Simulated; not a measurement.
Input and command of a calculation (plane waves; scalar-relativistic PAW potentials unless the input names others):

```yaml
crystal:
  lattice:
    - [6.8596176855, 0.0, 0.0]
    - [-3.4298088428, 5.9406031759, 0.0]
    - [0.0, 0.0, 32.0]
  atoms:
    - { symbol: "Y", position: [0.3333333333, 0.6666666667, 0.5] }
    - { symbol: "Y", position: [0.6666666667, 0.3333333333, 0.5] }
    - { symbol: Cl, position: [0.3638048377, 0.0, 0.5464346889] }
    - { symbol: Cl, position: [0.0, 0.3638048377, 0.5464346889] }
    - { symbol: Cl, position: [0.6361951623, 0.6361951623, 0.5464346889] }
    - { symbol: Cl, position: [0.6361951623, 0.0, 0.4535653111] }
    - { symbol: Cl, position: [0.0, 0.6361951623, 0.4535653111] }
    - { symbol: Cl, position: [0.3638048377, 0.3638048377, 0.4535653111] }
  periodic: [true, true, false]
basis:
  ecutrho_ratio: 6
kpoints:
  mp_grid: { grid: [6, 6, 1] }
hamiltonian:
  xc: pbe
  dispersion: d4
  pseudopotentials: { kind: paw, source: dft }
scf:
  occupations: { method: gaussian, width: 0.02 }
output:
  forces: true
  eigenvalues: true
  stress: true
```

```bash
dft run input.yaml --threads 2 --pin off --max-ram 6144MiB --backend cpu --events-out ev --progress --plain --runs-dir out
```

Abridged log:
```
Basis set: ecut = 660 eV, 50229 PW (Γ), exchange–correlation on 144×144×720 points (8 copies of the dense FFT grid, shifted against one another)
Bands: 40, of which v1, the nominal top of the filled ones, is band 32 counted from 1 (31 counted from 0)
Symmetry: 12 space group operations
k-points: 7 of 36
SCF iter   1: F=—  HF=-14195.204883 eV  |F-HF|=—  |Δ(HF+E_count)|=         —  Δρ=1.36e-2  dr2=4.02e0  ethr=3.10e-3  ⟨swp⟩=12.0  Hψ=1862  notcnv=0
SCF iter   2: F=—  HF=-14194.025513 eV  |F-HF|=—  |Δ(HF+E_count)|=    1.18e0  Δρ=5.36e-3  dr2=2.88e-1  ethr=3.10e-3  ⟨swp⟩=4.0  Hψ=688  notcnv=0  defer=14
SCF iter   3: F=—  HF=-14194.043750 eV  |F-HF|=—  |Δ(HF+E_count)|=   1.82e-2  Δρ=2.45e-3  dr2=6.58e-2  ethr=4.49e-4  ⟨swp⟩=3.9  Hψ=603  notcnv=0  defer=14
SCF iter   4: F=—  HF=-14194.062287 eV  |F-HF|=—  |Δ(HF+E_count)|=   1.85e-2  Δρ=8.05e-4  dr2=8.32e-3  ethr=1.03e-4  ⟨swp⟩=4.0  Hψ=537  notcnv=0  defer=14
SCF iter   5: F=—  HF=-14194.064203 eV  |F-HF|=—  |Δ(HF+E_count)|=   1.92e-3  Δρ=1.06e-4  dr2=1.00e-4  ethr=1.30e-5  ⟨swp⟩=3.1  Hψ=593  notcnv=0  defer=14
SCF iter   6: F=—  HF=-14194.064309 eV  |F-HF|=—  |Δ(HF+E_count)|=   1.05e-4  Δρ=3.99e-5  dr2=1.09e-5  ethr=1.56e-7  ⟨swp⟩=3.1  Hψ=627  notcnv=0  defer=14
SCF iter   7: F=—  HF=-14194.063776 eV  |F-HF|=—  |Δ(HF+E_count)|=   5.33e-4  Δρ=5.63e-6  dr2=4.39e-7  ethr=1.70e-8  ⟨swp⟩=3.7  Hψ=697  notcnv=0  defer=14
SCF iter   8: F=-14194.063776 eV  HF=-14194.063776 eV  |F-HF|=2.44e-8  |Δ(HF+E_count)|=   1.53e-7  Δρ=1.49e-6  dr2=2.10e-8  ethr=1.56e-10  ⟨swp⟩=22.0  Hψ=1965  notcnv=0
SCF 1 converged in 8 iterations: F = -14194.063776 eV  dr2 = 2.10e-8
SCF converged after 8 iterations
Free energy (F): -14194.063776 eV
Harris-Foulkes:  -14194.063776 eV  (|F-HF|=2.44e-8)
Internal energy: -14194.063776 eV  (E = F + TS)
E sigma→0 (E₀):  -14194.063776 eV
Fermi energy:    -5.845990 eV
  E_disp       = -1.013379  (pairwise vdW)
--- Forces (eV/Å), atoms counted from 1 ---
  atom   1  Y      0.00000000     0.00000000     0.00000000
  atom   2  Y      0.00000000     0.00000000     0.00000000
  atom   3  Cl     0.00126634     0.00000000    -0.00819007
  atom   4  Cl    -0.00063317     0.00109668    -0.00819007
  atom   5  Cl    -0.00063317    -0.00109668    -0.00819007
  atom   6  Cl    -0.00126634     0.00000000     0.00819007
  atom   7  Cl     0.00063317    -0.00109668     0.00819007
  atom   8  Cl     0.00063317     0.00109668     0.00819007
--- 2D stress c σ (N/m, compression-positive) ---
       -0.005626       0.000000       0.000000
        0.000000      -0.005626       0.000000
        0.000000       0.000000       0.000000
  P = ½ c Tr σ = -0.0056 N/m
```

Apart from outputs, empty bands and the relaxation, which only the reference makes, the input differs from a reference run on usual settings in hamiltonian.dispersion: "d3bj" → "d4"; hamiltonian.pseudopotentials: not typed → {"kind": "paw", "source": "dft"}; basis.ecutrho_ratio: not typed → 6; basis.ecutwfc: 420 → not typed. The reference, at the same geometry, ended its own course with largest force 0.001 eV/Å, gap on the mesh 5.01 eV. This run converged in 8 SCF iterations with a total energy on another zero, largest force 0.008 eV/Å, gap on the mesh 5.01 eV.

Of two timed runs behind this (inputs of 8 atoms), the shorter needed 20 s of wall time and the longer 38 s, on 2 threads (processor not recorded). Among them: PBE+D3(BJ) cell relaxation, 38 s. The program was a development build.
